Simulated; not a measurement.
CsCl-type EuMg

The computed numbers are results of PBE+U (U_eff = 6 eV on Eu 4f), scalar-relativistic (collinear spin) in a plane-wave PAW code at 420 eV, Γ-centred 8×8×4 mesh, 0.05 eV Gaussian smearing. The datasets are the program's generated set soft_2.

```
CELL_PARAMETERS angstrom
4.07061 0.00000 0.00000
0.00000 4.07061 4.07061
0.00000 0.00000 8.14122
ATOMIC_POSITIONS crystal
Eu 0.00000 0.00000 0.00000
Mg 0.50000 0.50000 0.00000
Eu 0.00000 0.00000 0.50000
Mg 0.50000 0.50000 0.50000
```

This is a trial structure made by placing the elements on a prototype's sites, so it needn't be the stable form.

Magnetic state: antiferromagnetic, site spin moments Eu 7.06, -7.06 μB.

The cell is relaxed to zero pressure at this level.

The cell has space group Pm-3m (read at 0.01 Å). In it the stress is -0.08, 0.04, 0.04, 0.00, 0.00, 0.00 GPa, so the shape isn't fully relaxed, and the largest force component 0.000 eV/Å. Each change below starts from this cell, without further relaxation. Stress is in GPa, positive in compression, in the order xx, yy, zz, yz, xz, xy; energies are counted from the cell above and are free energies with the smearing's entropy, which match forces and stress in a metal.

Problem. One atom was moved along a Cartesian axis, and these forces appeared. Which atom, and about how far?
```
atom  Fx (eV/Å)     Fy     Fz
 Eu1     -0.106  0.000  0.000
 Mg2      0.055  0.000  0.000
 Eu3     -0.005  0.000  0.000
 Mg4      0.055  0.000  0.000
```

Solution. Atom 1 (Eu) is moved by 0.05 Å along x; the energy changes by 2.6 meV per cell.

Problem. A single strain component, atoms carried along, gave the stress -0.04, 0.06, 0.06, -0.78, 0.00, 0.00. Which component, and about how large?

Solution. An engineering strain of 3 % in yz; the energy changes by 10.0 meV per cell.

Scalar-relativistic only: spin–orbit splittings of the heavy atoms' levels are missing. The run wasn't fully tested for a lower electronic state. Site moments are of spin, integrated over atomic spheres.

Cost: 3 timed runs behind this (inputs of 4 atoms) took 26 to 84 s of wall time each, on 2 threads of Arm Neoverse V1. Launch command: `dft run input.yaml --threads 2 --pin off --max-ram 2662MiB --backend cpu --events-out ev --progress --plain --runs-dir out`. The hosts were shared, so the times are rough. The program was a development build.
